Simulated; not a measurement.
Ba$_{3}$Zn$_{2}$Sb$_{4}$, a known structure type with other elements, at an estimated volume

```
Ba Zn Sb
1.0
    -0.00390    4.67489    0.00811
     8.82305   -2.34477   -0.00874
     2.96577   -0.01444   -6.91520
Ba Zn Sb
3 2 4
Cartesian
  3.6567 -0.1396 -2.9590
  7.9976 2.2924 -4.0788
  3.0653 -0.0034 -6.9010
  8.6891 0.0442 -6.7980
  3.0597 2.3185 -0.0963
  6.0072 -0.1457 -5.8844
  5.5500 2.2608 -1.0637
  10.7204 0.0154 -4.8043
  1.1520 2.4124 -2.1316
```

Method: r2SCAN, no spin polarisation; PAW, plane waves to 500 eV, 4×3×3 (shifted by 0.5, 0, 0 steps) mesh, fermi-dirac occupations (width 0.1 eV), atoms fixed.

Stress: The pressure is 4.0 GPa (compression positive), so with the atoms held at these fractions the cell would first expand; the forces are large, so a full relaxation may end otherwise. The principal stresses 3.4, 4.2, 4.5 GPa differ, so its shape would change too.
Formation energy: -0.84 eV an atom against the elements' usual phases (free molecules for gases, crystals otherwise, with no correction for O₂ or N₂), so it is bound against them; other compounds may still compete. Relaxing would lower it.
Forces: The largest is on Sb6: 1.97 eV/Å, components (0.92, 0.90, 1.50). It makes 138° with the line to a nearest neighbour, Zn5 at 2.50 Å, pointing away from it.
Contacts: Zn–Sb at 2.50 Å: least valence density 0.44 e/Å³ and ELF 0.44 there. Sb–Sb at 2.77 Å: least valence density 0.39 e/Å³ and ELF 0.58 there. Ba–Sb at 3.12 Å: least valence density 0.22 e/Å³ and ELF 0.24 there. These are pseudo-fields; inside the PAW spheres they differ from the all-electron ones.
Charges: Bader charges in e: Ba +1.21 to +1.32, Zn +0.23, Sb -1.10 to -1.04. In the mean Ba gives up most and Sb takes most.
Electronic structure: The gap on the k mesh is 0.44 eV; the mesh may miss the band edges, so the true gap of this level can be smaller.

Origin: a known structure type with other elements, at an estimated volume, so it need not be a known compound. Caveats: an odd or shifted mesh can miss the band edges, so this level's true gap may be smaller; no spin-orbit coupling, which can shift this gap by tenths of an eV; atoms or cell far from equilibrium.

The run behind this (9 atoms in its input) took 3 min (wall time) on one thread (processor not recorded). The program was a development build.
